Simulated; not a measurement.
input.yaml

```yaml
crystal:
  lattice:
    - [4.2986541784, 0.0, 0.0]
    - [0.0, 4.2986541784, 0.0]
    - [0.0, 0.0, 4.2986541784]
  atoms:
    - { symbol: K, position: [0.0, 0.0, 0.0] }
hamiltonian:
  xc: r2scan
  pseudopotentials:
    kind: paw
    paw:
      K: "pseudopotentials/K.paw"
basis:
  ecutwfc: 500
  fft_grid_basis: typed
kpoints:
  mp_grid: { grid: [8, 8, 8], shift: [0, 0, 0] }
magnetization:
  spin_polarized: false
scf:
  occupations: { method: fermi_dirac, width: 0.1 }
  lower_state_search: "off"
output:
  stress: true
```

and its output:

```
Engine: dft, x86_64-unknown-linux-gnu
Pseudopotentials: kind: paw
Pseudopotential: K, paw, valence charge 9, recommended cutoff 500 eV (meta_gga) 
Functional definition: r2SCAN
  parameter k0 = 0.174
  parameter k1 = 0.065
  parameter a1 = 4.9479
  exchange = r2scan_x(k0 = k0, k1 = k1, a1 = a1)
  correlation = r2scan_c
Crystal: 1 atoms, lattice volume = 79.432 Å³
Basis set: ecut = 500 eV, 2007 PW (Γ), exchange–correlation on 128×128×128 points (64 copies of the dense FFT grid, shifted against one another)
Bands: 9, of which v1, the nominal top of the filled ones, is band 5 counted from 1 (4 counted from 0)
Symmetry: 48 space group operations
Space group: Pm-3m (ITA 221), of the structure as read, at distance tolerance 4.3e-5 Å
k-points: 35 of 512
Non-local potential: K, projectors of the file, l = 0: 3, l = 1: 2, l = 2: 2
PAW form: soft (Blöchl's): semilocal exchange-correlation on the pseudo side does not see the compensation charge
PAW frozen core: K, regenerated for the run's functional (the file was generated under x = pbe(κ = 0.804, μ = 0.2195149727645171), c = pbe(β = 0.06672455060314922))
PAW one-centre angular grid: K, 302 points (default); XC on 160 Gauss nodes
Initial density: superposition of atomic densities (neutral atoms: chi_scale 0, normalization atom), corrected by the library's trained network
Initial wavefunctions: pseudopotential atomic-orbital guess
Functional: x = r2scan, c = r2scan; τ floored in thin density (d = 2e-4 eV/Å³)
SCF iter   1: F=-1542.383606 eV  HF=-1542.384029 eV  |F-HF|=4.23e-4  |Δ(HF+E_count)|=         —  Δρ=2.35e-3  dr2=3.48e-3  dr2_τ=1.29e-4  ethr=1.77e-3  ⟨swp⟩=5.0  Hψ=2296  notcnv=0
SCF iter   2: F=-1542.384088 eV  HF=-1542.383017 eV  |F-HF|=1.07e-3  |Δ(HF+E_count)|=   1.01e-3  Δρ=1.31e-3  dr2=1.69e-3  dr2_τ=2.28e-5  ethr=3.86e-5  ⟨swp⟩=2.4  Hψ=793  notcnv=0
SCF iter   3: F=-1542.384322 eV  HF=-1542.384373 eV  |F-HF|=5.08e-5  |Δ(HF+E_count)|=   1.36e-3  Δρ=2.17e-4  dr2=1.11e-4  dr2_τ=5.88e-6  ethr=1.88e-5  ⟨swp⟩=3.0  Hψ=591  notcnv=0
SCF iter   4: F=-1542.384335 eV  HF=-1542.384344 eV  |F-HF|=8.13e-6  |Δ(HF+E_count)|=   2.97e-5  Δρ=1.03e-4  dr2=9.85e-6  dr2_τ=1.62e-6  ethr=1.23e-6  ⟨swp⟩=2.5  Hψ=472  notcnv=0
SCF iter   5: F=-1542.384338 eV  HF=-1542.384338 eV  |F-HF|=4.68e-7  |Δ(HF+E_count)|=   5.15e-6  Δρ=1.80e-5  dr2=5.26e-7  dr2_τ=1.20e-8  ethr=1.09e-7  ⟨swp⟩=2.5  Hψ=467  notcnv=0
SCF iter   6: F=-1542.384338 eV  HF=-1542.384338 eV  |F-HF|=4.07e-10  |Δ(HF+E_count)|=   3.47e-7  Δρ=7.77e-7  dr2=4.93e-10  dr2_τ=3.28e-11  ethr=1.11e-9  ⟨swp⟩=4.3  Hψ=932  notcnv=0
SCF 1 converged in 6 iterations: F = -1542.384338 eV  dr2 = 4.93e-10
SCF converged after 6 iterations
Free energy (F): -1542.384338 eV
Harris-Foulkes:  -1542.384338 eV  (|F-HF|=4.07e-10)
Internal energy: -1542.362640 eV  (E = F + TS)
E sigma→0 (E₀):  -1542.373489 eV
Entropy (-TS):   -0.021698 eV (-21.698 meV/atom)
Fermi energy:    1.561510 eV
--- Per-component energies (eV) ---
  E_band       = -153.835502
  E_kinetic    = 252.071081
  E_local      = -783.292676  (includes V_loc(G=0)·N_el)
  E_nonlocal   = 12.770901
  E_hartree    = 281.260600
  E_xc         = -132.155936
  E_vxc        = -183.912182  (∫ρ·V_xc dr)
  E_paw        = -787.892703  (= ΣΔE_a)
  E_vpaw       = -25.167267  (= ΣTr[D̂ρ^β])
  E_aug_tail   = -0.000002  (compensation charges beyond the density's cutoff)
  E_vtau       = 11.173527  (kinetic-family band-sum trace: ∫τ·v_τ [+ j·A + Jᵃ·Aᵃ] dr)
  E_ewald      = -384.927720
  E_core_change = -0.196185  (= ΣΔE_core)
  E_smearing   = -0.021698  (= −TS)
  E_closure    = -0.000000  (closes the sum)
  Σ components = -1542.384338   (vs F -1542.384338, Δ=0.00e0)
--- Stress (GPa, compression-positive) ---
        0.003892      -0.000000       0.000000
       -0.000000       0.003892       0.000000
        0.000000       0.000000       0.003892
  P = ⅓ Tr σ = 0.0039 GPa (0.039 kbar)
```

Command:

```sh
dft run input.yaml --threads 1 --pin off --max-ram 3584MiB --backend cpu --events-out ev --progress --plain --runs-dir out
```

On 1 thread of Intel(R) Xeon(R) Platinum 8259CL CPU @ 2.50GHz (Skylake/Cascade Lake) (shared host) this took about 4.7 s of wall time and 4.7 s of CPU time.
